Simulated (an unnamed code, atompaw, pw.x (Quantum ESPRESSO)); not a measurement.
**pw.x on bcc Ta: one setting changed**

Potential: PAW, atompaw 4.2.0.5, LDA (PW92); core [Kr] 4d10 4f14, reference 5s2 5p6 5d3 6s2 6p0; waves: 5s (bound): rc 1.25 bohr; 6s (bound): rc 3.00 bohr; 5p (bound): rc 1.90 bohr; 6p (bound, empty): rc 3.00 bohr; 5d (bound): rc 3.00 bohr; 5d channel at 0.35 Ry: rc 3.00 bohr; local part: bessel scheme, radius 2.15 bohr; core correction: smooth core density matched at 2.50 bohr; augmentation: sinc compensation charge, radius 2.95 bohr; PAW radius 3.00 bohr; waves and projectors: custom polynom2 7 10 vanderbiltortho.

The reference run (k-mesh 14³, cutoffs 60/600 Ry, Fermi–Dirac 0.01 Ry, mixing_beta 0.4, conv_thr 1e-9, no spin) gives 3.06 GPa at 17.128 Å³/atom, where all-electron LAPW gives 1.38 GPa. This run, with its own iteration cap, changes conv_thr to 1.0, a wrong or extreme entry chosen on purpose.

```
&control
  calculation='scf', prefix='x', pseudo_dir='./', outdir='./tmp', tstress=.true., disk_io='none'
/
&system
  ibrav=0, nat=1, ntyp=1, ecutwfc=60, ecutrho=600, nbnd=14,
  occupations='smearing', smearing='fd', degauss=0.01
/
&electrons
  conv_thr=1, mixing_beta=0.4, electron_maxstep=70
/
ATOMIC_SPECIES
Ta 1.0 Ta.UPF
CELL_PARAMETERS angstrom
  -1.62386113 1.62386113 1.62386113
  1.62386113 -1.62386113 1.62386113
  1.62386113 1.62386113 -1.62386113
ATOMIC_POSITIONS crystal
Ta 0.0000 0.0000 0.0000
K_POINTS automatic
14 14 14 0 0 0
```

```bash
pw.x < Ta.scf.in > Ta.scf.out
```

Q: How does the run end?

A: It converges in 1 iterations; the free energy moves by +52.7 meV/atom and the pressure by -152.37 GPa. The result is not a property of the crystal.

```
Message from routine setup:
     using ibrav=0 with symmetry is DISCOURAGED, use correct ibrav instead
     lattice parameter (alat)  =       5.3151  a.u.
     unit-cell volume          =     115.5855 (a.u.)^3
     number of electrons       =        13.00
     number of Kohn-Sham states=           14
     kinetic-energy cutoff     =      60.0000  Ry
     charge density cutoff     =     600.0000  Ry
     scf convergence threshold =      1.0E+00
     Exchange-correlation= SLA PW NOGX NOGC
     number of k points=   104  Fermi-Dirac smearing, width (Ry)=  0.0100
     iteration #  1     ecut=    60.00 Ry     beta= 0.40
     the Fermi energy is    18.8733 ev
!    total energy              =    -708.76769514 Ry
     estimated scf accuracy    <       0.01590226 Ry
     smearing contrib. (-TS)   =      -0.00507627 Ry
     The total energy is F=E-TS. E is the sum of the following terms:
     one-electron contribution =      -9.13189904 Ry
     hartree contribution      =      16.39443801 Ry
     xc contribution           =     -14.11502664 Ry
     ewald contribution        =    -100.21180189 Ry
     one-center paw contrib.   =    -601.69832931 Ry
     convergence has been achieved in   1 iterations
          total   stress  (Ry/bohr**3)                   (kbar)     P=    -1493.10
     Message from routine punch:
     Nothing written, as per user request (disk_io='none')
```

The run took about 9.3 s on one core of a shared host (Intel(R) Xeon(R) Platinum 8375C CPU @ 2.90GHz, 128 threads, 992 GiB, load 50).

The version of Quantum ESPRESSO was 7.5.
